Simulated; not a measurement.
The calculation used DFT PBE, scalar-relativistic, plane waves, PAW. All cells share a 420 eV cutoff and Γ-centred k meshes spaced at most about 0.3 Å⁻¹ (about 0.25 or finer for metals, 2π included). No spin polarisation.

Temperature and zero-point effects are left out.

Compare these two cells of InGe₃O₃, each relaxed at this level.

A. Space group P4/nmm (No. 129), tetragonal, a = 3.597 Å, c = 19.187 Å. Around In lie 4 In at 3.36 Å, 4 In at 3.60 Å, 4 Ge at 3.80 Å and 4 O at 4.29 Å; Ge on its first site has 4 O at 2.08 Å; Ge on its second site is surrounded by 4 O at 2.08 Å; around Ge on its third site lie 4 O at 2.09 Å, 4 Ge at 3.31 Å, 4 Ge at 3.60 Å and 4 In at 3.80 Å; around O on a site of symmetry -4m2 lie 4 Ge at 2.08 Å and 4 O at 2.54 Å; 1 more site not described.

B. Space group Cm (No. 8), monoclinic, a = 5.876 Å, b = 8.022 Å, c = 6.068 Å, β = 113.4°. Around In lies 1 O at 2.38 Å; around Ge on a site of symmetry m lie 2 O at 1.98 Å; Ge on a site of symmetry 1 has 1 O at 1.88 Å and 2 O at 2.02 Å; O on a site of symmetry 1 is surrounded by 3 Ge at 1.98–2.02 Å; around O on a site of symmetry m lie 2 Ge at 1.88 Å and 1 In at 2.38 Å.

Question: Which is lower in energy, and by how much?

Answer: B is lower, by 47 meV/atom. A has space group P4/nmm (No. 129), 17.7 Å³/atom and no gap on its mesh; B has space group Cm (No. 8), 18.7 Å³/atom and no gap. The shortest distance is 2.08 Å (Ge–O) in A and 1.88 Å (Ge–O) in B. Both come from invented guesses.

No dispersion correction is applied, so the spacing and binding between layers, chains or molecules are poorly described (P4/nmm, Cm), and this can change margins and order among such cells. In Cm an odd number of electrons in the primitive cell allows no gap without spin; a larger cell or a magnetic state could open one. Cells relaxed within their symmetry can be saddle points.
